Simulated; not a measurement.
Molecular dynamics on a 2×2×1 supercell (16 atoms) of BeS (NiAs type), relaxed with r2SCAN. Forces come from PBEsol in a PAW code: a Langevin thermostat at fixed volume, 300 K, steps of 1.5 fs. Spin polarisation is off, nuclei are classical, and the run is far too short for thermal averages. The structure comes from a prototype and may be hypothetical.

```yaml
crystal:
  lattice:
    - [6.6004718995, 1.0e-10, 0.0]
    - [-3.3002359498, 5.7161763419, 0.0]
    - [0.0, 0.0, 5.2552221152]
  atoms:
    - { symbol: Be, position: [0.0, 0.0, 0.0] }
    - { symbol: Be, position: [0.0, 0.0, 0.5] }
    - { symbol: S, position: [0.1666666667, 0.3333333333, 0.25] }
    - { symbol: S, position: [0.3333333333, 0.1666666667, 0.75] }
    - { symbol: Be, position: [0.0, 0.5, 0.0] }
    - { symbol: Be, position: [0.0, 0.5, 0.5] }
    - { symbol: S, position: [0.1666666667, 0.8333333333, 0.25] }
    - { symbol: S, position: [0.3333333333, 0.6666666667, 0.75] }
    - { symbol: Be, position: [0.5, 0.0, 0.0] }
    - { symbol: Be, position: [0.5, 0.0, 0.5] }
    - { symbol: S, position: [0.6666666667, 0.3333333333, 0.25] }
    - { symbol: S, position: [0.8333333333, 0.1666666667, 0.75] }
    - { symbol: Be, position: [0.5, 0.5, 0.0] }
    - { symbol: Be, position: [0.5, 0.5, 0.5] }
    - { symbol: S, position: [0.6666666667, 0.8333333333, 0.25] }
    - { symbol: S, position: [0.8333333333, 0.6666666667, 0.75] }
kpoints:
  mp_grid: { grid: [3, 3, 4] }
hamiltonian:
  xc: pbesol
scf:
  occupations: { method: fermi_dirac, width: 0.026 }
md:
  ensemble: nvt_langevin
  temperature: 300
  timestep: 1.5
  n_steps: 20
  initial_velocities: maxwell_boltzmann
  seed: 8984
```

Command: `dft run input.yaml --threads 4 --pin off --max-ram 3686MiB --backend cpu --events-out ev --progress --plain --runs-dir out`. Wall time 2.3 min on 4 threads of AMD EPYC (Zen 3), on a shared host; peak host memory 0.67 GiB.

```tsv
step	t (fs)	T (K)	free energy F from step 0 (meV/atom)	kinetic energy (meV/atom)	largest force (eV/Å)
0	0	281	0.0	36.4	0.00
1	1.5	289	0.2	37.3	0.09
2	3	280	0.9	36.2	0.18
3	4.5	298	2.1	38.6	0.27
4	6	273	3.6	35.3	0.36
5	7.5	282	5.4	36.4	0.44
6	9	288	7.5	37.2	0.54
7	10.5	269	9.8	34.7	0.64
8	12	246	12.0	31.8	0.74
9	13.5	233	14.1	30.1	0.83
10	15	215	16.2	27.8	0.92
11	16.5	181	18.1	23.4	1.00
12	18	195	19.8	25.2	1.08
13	19.5	183	21.5	23.6	1.15
14	21	164	22.8	21.2	1.21
15	22.5	152	23.7	19.7	1.25
16	24	163	24.4	21.1	1.28
17	25.5	155	24.9	20.0	1.31
18	27	166	25.2	21.5	1.32
19	28.5	181	25.6	23.4	1.34
20	30	159	25.9	20.5	1.35
```

The temperature starts at 281 K, is lowest at step 15 (152 K, 22.5 fs) and ends at 159 K. The thermostat hasn't had time to restore it. The atoms start on their lattice sites with kinetic energy alone, so much of it first passes into potential energy. By the last step the atoms have moved 0.16 Å in the root mean square, the drift of the whole cell taken out, 0.36 Å at most.

Positions (Å) and forces (eV/Å) at step 20:
```
Be   0.016   0.080  -0.093    -0.546  -0.005   0.181
Be   0.129   0.133   2.624    -0.251  -0.195  -0.235
S    0.051   1.960   1.329    -0.406  -0.420  -0.207
S    1.646   0.826   3.943     0.387   0.814   0.212
Be  -2.018   2.908   0.057     0.337   0.056  -0.039
Be  -1.464   2.729   2.701    -0.128   0.329  -0.010
S   -1.700   4.810   1.419     0.533  -0.684  -1.029
S    0.082   3.746   3.855    -0.405   0.493   0.317
Be   3.236  -0.071   0.106    -0.016   0.178   0.005
Be   3.295  -0.118   2.576     0.411  -0.077   0.311
S    3.195   2.019   1.291     0.050  -1.113   0.019
S    4.886   1.018   3.930     0.258  -0.313   0.064
Be   1.530   2.953   0.010     0.220   0.106   0.326
Be   1.743   2.766   2.723    -0.059   0.080   0.042
S    1.671   4.811   1.260    -0.291   0.363  -0.238
S    3.306   3.804   3.890    -0.094   0.390   0.280
```
